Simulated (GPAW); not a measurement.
The system is CuO.

```
Cu O
1.0
     3.28802    0.00000    0.00000
    -1.64401    2.84751    0.00000
     0.00000    0.00000    5.38502
Cu O
2 2
Direct
  0.66667 0.33333 0.00000
  0.33333 0.66667 0.50000
  0.66667 0.33333 0.62520
  0.33333 0.66667 0.12520
```

Measurements of this composition are mostly on another form, of space group No. 15.

Program: GPAW 26.7.0. Alike in all runs: task band structure; no spin polarisation; cell as given; k mesh 6 × 6 × 3; cutoff (eV) 800; smearing fermi-dirac 0.05 eV; the mesh is coarse, so values aren't converged.

Order these runs on this cell by their pressure, lowest first.
A. level LDA; potentials or basis the program's PAW data sets (release 1.2.1) made for this functional, pw
B. level PW91; potentials or basis PAW data sets generated in the run's folder for this functional, pw
C. level revPBE; potentials or basis the program's PAW data sets (release 1.2.1) made for this functional, pw
D. level SCAN; potentials or basis GPAW PAW data sets (gpaw-data 1.2.1), pw

A (-19.5 GPa), D (-14.4 GPa), B (-8.6 GPa), C (-4.4 GPa).

Caveats: all runs use coarse meshes; with this Cu data set, volumes or pressures lay over 1.5 % or 2 GPa off other programs in two to four cells of ten; the run has no spin polarisation; the PAW data sets were made with another functional, which shifts forces and pressure a little (some runs).

Runs at the PBE level aren't shown here.

Wall time of the runs with 4 atoms in the input: LDA band structure, 2.2 min; revPBE band structure, 2.3 min; PW91 band structure, 2.3 min; SCAN band structure, 6.6 min. They ran on one thread of Arm Neoverse V1. The times give a sense of scale, and aren't a controlled comparison. The hosts were shared with other jobs.
